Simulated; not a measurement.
A trial structure of SiGe was built thus: 4-connected net, two elements alternating (P4_2/mnm, No. 136). The dimensions are guesses.

```cif
data_structure
_symmetry_space_group_name_H-M 'P4_2/mnm'
_symmetry_Int_Tables_number 136
_cell_length_a 6.3976
_cell_length_b 6.3976
_cell_length_c 3.8397
_cell_angle_alpha 90.000
_cell_angle_beta 90.000
_cell_angle_gamma 90.000
_cell_volume 157.15
loop_
_atom_site_label
_atom_site_type_symbol
_atom_site_symmetry_multiplicity
_atom_site_Wyckoff_symbol
_atom_site_fract_x
_atom_site_fract_y
_atom_site_fract_z
_atom_site_occupancy
Si1 Si 4 f 0.68050 0.68050 0.00000 1
Ge1 Ge 4 g 0.81950 0.81950 0.50000 1
```

Theory: DFT PBE, scalar-relativistic, plane waves, PAW. Cutoff 420 eV, Gaussian smearing, Γ-centred meshes. Cell and atoms relax first on a coarse mesh and then on a finer one. In between, the cell is made exact in the group found at 0.06 Å. In metals the finer mesh still leaves noise of several meV/atom or more. The steps can't lower the symmetry of their start. No spin polarisation.

A guess keeps its type if space group and coordination stay and the shape of the cell changes little (axis ratios within about 15 %, angles within 6°); the volume may change.

Question: Will the relaxed cell still be of the starting type?

Answer: It keeps its type. The symmetry stays P4_2/mnm (No. 136). The volume per atom grows by 18.2 %, from 19.6 to 23.2 Å³. The shortest distance goes from 2.30 Å (Si–Ge) to 2.41 Å (Si–Ge). The ratio c/a of the conventional cell changes by a factor of 0.96. Counting neighbours within 15 % of an atom's shortest distance, the start has Ge 4, Si 4 and the end Ge 4, Si 4.

Formation energies are uncorrected and refer to the elements' standard structures at the same level.

Question: At what energy does it end?

Answer: +0.12 eV/atom. It can't be a ground state, since the elements alone are lower.

The last run used a 6×6×10 mesh (in the run's order of axes) for its 8-atom cell and Gaussian smearing of 0.10 eV. Symmetry constrained the relaxation, so the result can be a saddle point.

Wall-clock times with 8 atoms in the input, where recorded: PBE single point, 9.1 s; PBE cell relaxation (2 runs), 55 s to 3.1 min each. They ran on one thread of Arm Neoverse V1. Launch command: `dft run input.yaml --threads 1 --pin off --max-ram 2560MiB --backend cpu --events-out ev --progress --plain --runs-dir out`. This isn't a like-for-like benchmark. The hosts were shared, and the program was a development build.
